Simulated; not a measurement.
**Energy ranking of Mg3SnN2 structures**

Method: DFT PBE, scalar-relativistic, plane waves, PAW. Settings: cutoff 420 eV, Γ-centred meshes spaced at most about 0.3 Å⁻¹, and about 0.25 Å⁻¹ or finer for metals (2π included), Gaussian smearing. No spin polarisation.

Energies over the elements count from the elements' standard structures at the same level (N₂ as a molecule), with no fitted energy shifts. The references include grey tin.

These are static total energies at zero pressure. The comparison covers the computed candidates alone. Weakly bound directions are ill-defined at this level, which has no dispersion term (P6/mmm at 56.5 Å³/atom), and this can change margins and order among such cells.

Invented guesses were relaxed alike, and ends that match in structure were merged. ΔE counts from the first row. Coordination counts N atoms around Mg and Sn (those within 1.25 times the shortest such distance or 1.15 times the sum of covalent radii; a plus sign parts nearer from farther groups; the shortest distance is added where it is long for a bond; a slash parts the counts of unlike sites). The ends were matched against large subsets of the Crystallography Open Database and the Materials Project, so a missing match doesn't prove that a structure is unreported.

```csv
#,reached from,type and space group,atoms,Å³/atom,coordination,ΔE (meV/atom),gap on mesh (eV),in databases
1,NdB2Rh3 type (P6/mmm),P6/mmm (No. 191),6,14.4,"Mg 4, Sn 6 from 3.3 Å",0,0.00,no match
2,Tb2Al3Fe type (R-3m),R-3m (No. 166),6,32.5,"Mg 2, Sn 2",508,0.00,no match
3,random cell,P6/mmm (No. 191),6,56.5,"Mg 4+8 from 5.8 Å, Sn 2+2 from 5.0 Å",526,0.00,no match
4,Hf2CuSb3 type (P-4m2),P-4m2 (No. 115),6,15.1,"Mg 1/4 from 2.8 Å, Sn 4 from 2.8 Å",585,0.00,no match
5,random cell,I4/mmm (No. 139),6,24.4,"Mg 2/8 from 3.6 Å, Sn 2",1159,0.00,no match
```

The lowest: Space group P6/mmm (No. 191), hexagonal, a = 5.769 Å, c = 2.989 Å. Mg is surrounded by 4 N at 2.24 Å, 6 Mg at 2.88–2.99 Å and 4 Sn at 3.25 Å; around Sn lie 2 Sn at 2.99 Å, 12 Mg at 3.25 Å and 6 N at 3.33 Å; N has 6 Mg at 2.24 Å, 2 N at 2.99 Å, 3 N at 3.33 Å and 3 Sn at 3.33 Å. Its energy over the elements is −0.24 eV/atom. Whether it is stable depends on the other phases of the system, which aren't compared here. An observed structure of this formula, if there is one, may be missing.

```
Mg Sn N
1.0
     5.76865    0.00000    0.00000
    -2.88433    4.99580    0.00000
     0.00000    0.00000    2.98910
Mg Sn N
3 1 2
Direct
  0.50000 0.00000 0.50000
  0.50000 0.50000 0.50000
  0.00000 0.50000 0.50000
  0.00000 0.00000 0.00000
  0.33333 0.66667 0.00000
  0.66667 0.33333 0.00000
```

The second: Space group R-3m (No. 166), trigonal, a = 6.794 Å, c = 14.649 Å. Mg is surrounded by 2 N at 1.96 Å and 2 Sn at 3.13 Å; Sn is surrounded by 2 N at 2.45 Å and 6 Mg at 3.13 Å; around N lie 3 Mg at 1.96 Å and 1 Sn at 2.45 Å. Counting N atoms around Mg and Sn, the first has Mg 4, Sn 6 from 3.3 Å and the second has Mg 2, Sn 2. Cells relaxed within their symmetry can be saddle points. Some candidate types were left out of the draw beforehand, so a known form may be missing.

Only the lowest structure is bound relative to the elements; the other four lie above them. Its advantage probably comes from Mg–N bonding: each nitrogen has six magnesium neighbours, whereas tin has no nitrogen within normal bonding distance. Magnesium and nitride ions already balance in charge, leaving tin formally neutral. The Sn–Sn contacts of 2.99 Å along c suggest chains with partly filled 5p bands, consistent with the vanishing gap. The cell thus resembles magnesium nitride with metallic tin embedded in it more than a ternary nitride of Sn(II) or Sn(IV).

Density alone doesn't set the order, since the P-4m2 cell is nearly as compact as the lowest one yet lies 585 meV/atom higher. In the open P6/mmm cell, the very long metal–nitrogen distances suggest that nitrogen has paired into molecules.

The negative energy over the elements is weak evidence for a compound. Mg3N2 is itself strongly exothermic, and the planar nitrogen coordination of magnesium here is unfavourable compared with its tetrahedral coordination there, so separation into Mg3N2 and tin is probably downhill.
